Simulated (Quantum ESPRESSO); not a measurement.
# TiS: single point with PBEsol+U

Crystal: TiS.

```
CELL_PARAMETERS angstrom
3.60866 0.00000 0.00000
-1.80433 3.12519 0.00000
0.00000 0.00000 3.52187
ATOMIC_POSITIONS crystal
Ti 0.00000 0.00000 0.00000
S 0.66667 0.33333 0.50000
```

The cell comes from a database or a generator and needn't be the stable form of this composition.

* Program: Quantum ESPRESSO 7.5
* Task: single point
* Functional: PBEsol
* Potentials or basis: GBRV 1.5 PBEsol
* Cutoff: 612 eV
* Density cutoff: 4898 eV
* k mesh: 3 × 3 × 3
* Occupations: gaussian, width 0.05 eV
* Spin: collinear spin, ferromagnetic start
* Starting moments: [2.0, 0.0] μB
* Hubbard terms: Ti d U = 0.001 eV

```yaml
Band_gap_on_the_k_mesh: none (metal or under the smearing width)
Net_moment: 0.14 μB per cell
Absolute_moment: 0.16 μB per cell
Site_moments: Ti +0.12; S -0.01 μB
Valence_electrons_inside_the_program's_atomic_spheres: Ti 9.99; S 4.86
```

Levels at points of the mesh, in eV from the Fermi level:
Spin up:
| k point | band 7 | band 8 | band 9 | band 10 | band 11 | band 12 |
| --- | --- | --- | --- | --- | --- | --- |
| (0.00, 0.00, 0.00) | -2.85 | -2.69 | -1.51 | 0.65 | 0.65 | 1.50 |
Spin down:
| k point | band 6 | band 7 | band 8 | band 9 | band 10 | band 11 | band 12 | band 13 |
| --- | --- | --- | --- | --- | --- | --- | --- | --- |
| (0.00, 0.00, 0.00) | -2.83 | -2.83 | -2.69 | -1.47 | 0.81 | 0.81 | 1.53 | 1.58 |

Eigenvalues of the final occupation matrices:
```csv
site,spin,trace,eigenvalues
Ti 1 3d,1,1.31,0.22 0.22 0.27 0.30 0.30
Ti 1 3d,2,1.17,0.17 0.17 0.27 0.27 0.27
```

Run time: 26 s on 1 thread of Arm Neoverse V1 (shared host), peak memory 0.15 GiB.

Caveat: the k mesh is coarse (spacing up to 0.67 Å⁻¹), so the values aren't converged. The state reached can hang on the start; a lower one may exist.
